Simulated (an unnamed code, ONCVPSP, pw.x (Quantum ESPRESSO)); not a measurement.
# Equation-of-state test of one ONCV potential (iron)

iron (Fe), optimised norm-conserving Vanderbilt (ONCV), made with ONCVPSP 4.0.1.1 (patched build) (PBE, scalar-relativistic). Core [Ar], reference 3d6 4s2. Waves: 4s: rc 2.35 bohr, ncon 4, nbas 7, qcut 2.5 1/bohr, 2 projectors, debl 0.8 Ha; p scattering state at 0.37 Ha: rc 2.15 bohr, ncon 4, nbas 7, qcut 4.3 1/bohr, 1 projector; 3d: rc 1.45 bohr, ncon 4, nbas 9, qcut 9.3 1/bohr, 1 projector. Local part: polynomial inside 1.40 bohr (lpopt 1, dvloc0 1 Ha). Core correction: Teter function fitted to the true core (icmod 2), fcfact 0.55.

Atomic tests: cutoffs needed: 39 Ha and 52 Ha (the cutoffs (Ha) at which the residual kinetic energy of the hardest occupied pseudo-wave falls to 1 and 0.1 mHa per electron); ghost test: no bound ghost flagged; GHOST(+) flagged for s at 56.9 eV; largest excitation error: -963 meV (all-electron minus pseudo) for 3d4 4s0, out of 4 test configurations.

Crystal test: bcc Fe in pw.x 7.5, no spin, 17³ k-points, Fermi–Dirac smearing 0.01 Ry, cutoffs 125/500 Ry. The reference is all-electron LAPW (unnamed code) with the same functional, mesh and smearing; V0 and B0 come from Birch–Murnaghan fits to the pressures at five volumes. Errors are pseudo minus all-electron; Δ is the rms difference of the E(V) curves that follow from these fits, minima aligned, over ±6 % about the mean V0. Mesh and smearing are coarse, so the numbers serve the comparison and aren't converged zero-temperature values; the lattice is a test structure that the element need not adopt. Spin polarisation and strong correlation are left out, which matters for this element.

All-electron: a0 = 2.765 Å (V0 = 10.56 Å³/atom), B0 = 260.5 GPa.

**Question.** How far does the potential miss the all-electron equation of state?

**Answer.** mean pressure error (GPa): -7.12; a0 (Å): 2.740; a0 error (%): -0.91; B0 error (%): +5.4; Δ (meV/atom): 16.6. This is a poor potential for the solid.

| V (Å³/atom) | P all-electron (GPa) | P pseudo (GPa) |
| --- | --- | --- |
| 10.018 | 15.66 | 7.53 |
| 10.281 | 7.54 | -0.04 |
| 10.545 | 0.48 | -6.59 |
| 10.809 | -5.65 | -12.27 |
| 11.072 | -10.97 | -17.18 |

**Question.** At the middle volume, how do free energy and pressure move when the wave cutoff is lowered (ecutrho kept at four times it)?

**Answer.**

```json
{"cutoff (Ry)": "56", "shift of F (meV/atom)": "+7766.2", "shift of P (GPa)": "-599.55"}
{"cutoff (Ry)": "75", "shift of F (meV/atom)": "+287.7", "shift of P (GPa)": "-49.73"}
{"cutoff (Ry)": "100", "shift of F (meV/atom)": "+5.4", "shift of P (GPa)": "-0.24"}
```

The run at the middle volume (165 k-points, 7 iterations) took about 43 s on one core of a shared host (Neoverse-V1, 32 threads, 247 GiB, load 29).
